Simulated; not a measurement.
Relaxing an invented Sc2GaAs3 structure

All numbers below come from DFT PBE, scalar-relativistic, plane waves, PAW. Cutoff 420 eV, Gaussian smearing, Γ-centred meshes. Cell and atoms relax first on a coarse mesh, the cell is then made exact in the group found at 0.06 to 0.08 Å, and last on a converged mesh; the steps can't lower the symmetry of their start. No spin polarisation.

This trial cell of Sc2GaAs3 was written down by chemical analogy (P-3m1, No. 164). Its size is a guess.

```
CELL_PARAMETERS angstrom
3.86000 0.00000 0.00000
-1.93000 3.34286 0.00000
0.00000 0.00000 9.39000
ATOMIC_POSITIONS crystal
Sc 0.66667 0.33333 0.65670
Sc 0.33333 0.66667 0.34330
Ga 0.00000 0.00000 0.00000
As 0.00000 0.00000 0.50000
As 0.66667 0.33333 0.16670
As 0.33333 0.66667 0.83330
```

Formation energies are uncorrected and refer to the elements' standard structures at the same level.

**Question.** Where does the relaxation end?

**Answer.** The symmetry stays P-3m1 (No. 164). The volume per atom grows by 1.3 %, from 20.2 to 20.4 Å³. The shortest distance goes from 2.67 Å (Sc–As) to 2.70 Å (Ga–As). Conventional cell: a = 3.839 Å, c = 9.613 Å. Around Sc lie 6 As at 2.73–2.78 Å; Ga has 6 As at 2.70 Å; As on a site of symmetry -3m has 6 Sc at 2.73 Å; around As on a site of symmetry 3m lie 3 Ga at 2.70 Å and 3 Sc at 2.78 Å.

```
Sc Ga As
1.0
     3.83885    0.00000    0.00000
    -1.91943    3.32454    0.00000
     0.00000    0.00000    9.61261
Sc Ga As
2 1 3
Cartesian
  1.9194 1.1082 6.3971
  0.0000 2.2164 3.2155
  0.0000 0.0000 0.0000
  0.0000 0.0000 4.8063
  1.9194 1.1082 1.5392
  0.0000 2.2164 8.0735
```

**Question.** Give its energy and gap.

**Answer.** The formation energy is −0.80 eV/atom and the gap on the 12×12×4 mesh of the 6-atom cell is 0 eV (a metal).

The last run used Gaussian smearing of 0.10 eV. The reference form of As is held partly by dispersion forces, which this level lacks. A structure relaxed within its symmetry needn't be a true minimum. Another cell of the same search, in I4/mmm, lies 43 meV/atom lower, so this cell isn't the stable form at this level.

Wall time of the runs with 6 atoms in the input, where recorded: PBE single point, 23 s; PBE cell relaxation (3 runs), 17 s to 6.7 min each. They ran on one thread of Intel Xeon Platinum 8375C (Ice Lake). Launch command: `dft run input.yaml --threads 1 --pin off --max-ram 2560MiB --backend cpu --events-out ev --progress --plain --runs-dir out`. Each time covers all that its run computed. The hosts were shared with other jobs. The program was a development build.
